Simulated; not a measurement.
# SiS2 (CdI2 type): gap against strain (isotropic on every length)

SiS2, CdI2 type, relaxed with r2SCAN+rVV10, then strained (isotropic on every length; changes of length per length, axes as in the cell below) with the atoms relaxed again within the symmetry that is left. Space group P-3m1 (No. 164), trigonal; a = 3.281 Å, c = 5.893 Å in the conventional setting, 18.31 Å³ an atom. Si is surrounded by 6 S at 2.31 Å; S is surrounded by 3 Si at 2.31 Å. Note: simulated data, non-magnetic, for a generated structure that need not be the stable one.

```
Si S
1.0
     3.28114    0.00000    0.00000
    -1.64057    2.84155    0.00000
     0.00000    0.00000    5.89254
Si S
1 2
Direct
  0.00000 0.00000 0.00000
  0.33333 0.66667 0.22289
  0.66667 0.33333 0.77711
```

Gaps are the least over each mesh (PBE 12×12×4, r2SCAN 12×12×4, HSE06 6×6×4 when unstrained) and the special points, which keep their unstrained names.

```tsv
strain (%)	gap, PBE (eV)	gap, r2SCAN (eV)	gap, HSE06 (eV)	edges, HSE06
-1.87	1.298	1.662	2.157	(0, 0.135, -0.076) → (0, -0.482, -0.242)
0.0	1.371	1.728	2.225	(0, 0.146, -0.073) → (0, 0.484, 0.206)
+1.0	1.404	1.758	2.255	(0, 0.151, -0.073) → (0, 0.487, 0.177)
+1.5	1.393	1.740	–	–
+2.87	1.333	1.667	2.282	Γ–K (0.09) → M
+3.62	1.285	1.615	2.233	(-0.062, 0.021, 0) → M
```

Between zero and the nearest strains the slope of the HSE06 gap against strain is +0.036 eV per percent for negative and +0.030 for positive strain.

Where an edge lies off the special points, it is a point of the mesh or the k point where a search put PBE's edge or least direct gap, reused for the other functionals, whose own edges may lie a little apart.

Coordinates of k points refer to the reciprocal vectors of the primitive cell of the runs.

The meshes of the hybrids are coarse, so their gaps aren't converged to the digits shown.

Wall time of the runs with 3 atoms in the input: PBE single point (6 runs), 0.91 to 1.1 s each; r2SCAN single point (6 runs), 2.3 to 2.6 s each; HSE06 single point (5 runs), 21 to 26 s each. They ran on 4 threads of Arm Neoverse V1 or Arm Neoverse V2 (where recorded). Launch command of the longest: `dft run input.yaml --threads 4 --pin off --max-ram 3686MiB --backend cpu --events-out ev --progress --plain --runs-dir out`. The times give a sense of scale, and aren't a controlled comparison. Some hosts were shared, and the program was a development build.
